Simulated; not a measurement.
Space group P-3m1 (No. 164). a = 3.763 Å, b = 3.763 Å, c = 13.778 Å, α = 90.00°, β = 90.00°, γ = 120.00°
| atom | site | symmetry | x | y | z |
| --- | --- | --- | --- | --- | --- |
| Sn | 1b | -3m. | 0.0000 | 0.0000 | 0.5000 |
| Te | 1a | -3m. | 0.0000 | 0.0000 | 0.0000 |
| S | 2d | 3m. | 0.6667 | 0.3333 | 0.8858 |
| S | 2d | 3m. | 0.6667 | 0.3333 | 0.3942 |

Equation of state of this SnTeS4 structure (not necessarily the ground state), with shape and atoms relaxed at each volume where symmetry leaves them free. Method: DFT PBE, scalar-relativistic, plane waves, PAW.

Plane waves to 420 eV, a k mesh through Γ of 12×12×2 on the computed 6-atom cell and Gaussian smearing (0.02 eV); no spin polarisation.

```tsv
V (Å³/atom)	E − E(largest V) (meV/atom)	P (GPa)	gap on mesh (eV)
24.778	6.30	0.97	0.55
25.623	2.41	0.53	0.58
26.467	0.38	0.26	0.61
27.312	-0.54	0.10	0.63
28.157	-0.80	0.01	0.64
29.001	-0.72	-0.04	0.66
29.846	-0.45	-0.06	0.66
30.972	0.00	-0.07	0.67
```

Question: Fit a third-order Birch–Murnaghan equation, E = E0 + (9V0B0/16)·[(x − 1)³B0' + (x − 1)²(6 − 4x)] with x = (V0/V)^(2/3), to E(V).

Answer: V0 = 28.17 Å³/atom, B0 = 2 GPa, B0' = 22.3. B0' is unusual or poorly fixed by this range.

Spin-orbit coupling is left out, which matters for the bands of heavy elements. The cell holds layers, chains or molecules and no dispersion correction was added, so their binding is poorly described.

The slope of the tabulated pressures gives B = 2 GPa at V0, so the fit is only rough here.

The cell was found from a structure generator's guess, not taken from experiment.

Timing: of two of the runs behind this (PBE cell relaxation; inputs of 6 atoms), the shorter needed 15 s of wall time and the longer 1.8 min, on one thread of Intel Xeon at 2.7 GHz. Launch command: `dft run input.yaml --threads 1 --pin off --max-ram 2560MiB --backend cpu --events-out ev --progress --plain --runs-dir out`. The hosts were shared with other jobs. The program was a development build.
